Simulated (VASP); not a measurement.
Write the native input for VASP 6.6.1 that does the following.

| Item | Value |
| --- | --- |
| Task | single point |
| Functional | PBE0 |
| Potentials or basis | VASP PAW PBE potentials, release 64 (Ga_d, N) |
| Cutoff | 520 eV |
| k mesh | 5 × 5 × 2 |
| Occupations | gaussian, width 0.0162 eV |
| Spin | no spin polarisation |
| Dipole correction | no |
| Exchange at q = 0 | truncated |
| Grid for exact exchange (PRECFOCK) | Normal |
| Further INCAR settings | ALGO = Normal; EDIFF = 1e-06; NBANDS = 26 |

Crystal: GaN.

```
CELL_PARAMETERS angstrom
1.52795 2.78729 -0.07441
-1.60021 2.82901 -0.05345
-0.03405 -0.11993 5.26467
ATOMIC_POSITIONS crystal
Ga 0.16746 0.41293 0.98272
Ga 0.64745 0.68297 0.51885
N 0.32477 0.36193 0.40563
N 0.62957 0.68741 0.85018
```

The cell was built by a generator and needn't be a form met in nature.

The input as run:

POSCAR

```
GaN
1.0
    1.5279455400      2.7872866500     -0.0744133100
   -1.6002147900      2.8290110800     -0.0534511600
   -0.0340526400     -0.1199272000      5.2646684000
Ga N
2 2
Direct
    0.1674600000      0.4129340000      0.9827210000
    0.6474500000      0.6829650000      0.5188500000
    0.3247710000      0.3619270000      0.4056320000
    0.6295650000      0.6874090000      0.8501810000
```

INCAR.step1

```
SYSTEM = GaN
ALGO = Normal
EDIFF = 1E-5
ENCUT = 520
GGA = PE
ISIF = 2
ISMEAR = 0
LASPH = .TRUE.
LCHARG = .FALSE.
LREAL = .FALSE.
LWAVE = .TRUE.
NBANDS = 26
NELM = 100
PREC = Accurate
SIGMA = 0.0162
```

INCAR.step2

```
SYSTEM = GaN
AEXX = 0.25
ALGO = Normal
EDIFF = 1E-6
ENCUT = 520
GGA = PE
HFRCUT = -1
ISIF = 2
ISMEAR = 0
ISTART = 1
LASPH = .TRUE.
LCHARG = .FALSE.
LHFCALC = .TRUE.
LREAL = .FALSE.
LWAVE = .FALSE.
NBANDS = 26
NELM = 100
PREC = Accurate
PRECFOCK = Normal
SIGMA = 0.0162
```

KPOINTS

```
k-points
0
G
  5 5 2
  0 0 0
```

Potentials or basis: VASP PAW PBE potentials, release 64 (Ga_d, N).

Run with:

```sh
$ cat potpaw_PBE.64/Ga_d/POTCAR potpaw_PBE.64/N/POTCAR > POTCAR
$ cp INCAR.step1 INCAR
$ mpirun -np 1 vasp_std > vasp.out
$ cp INCAR.step2 INCAR
$ mpirun -np 1 vasp_std > vasp.out
```

Results of the run:

| Quantity | Value |
| --- | --- |
| Pressure | 17.6 GPa |
| Largest force | 11.667 eV/Å |
| Band gap on the k mesh | 3.17 eV, direct |

Caveat: the k mesh is coarse (spacing up to 0.60 Å⁻¹), so the values aren't converged, least of all with exact exchange; so large a pressure means that the cell lies far from this level's equilibrium, or that cutoff or potentials fall short; the potentials were made for another functional, which shifts forces and pressure.

Wall time 36 min on 1 thread of Intel(R) Xeon(R) Platinum 8488C (Sapphire Rapids), with other jobs on the host, peak memory 0.19 GiB.
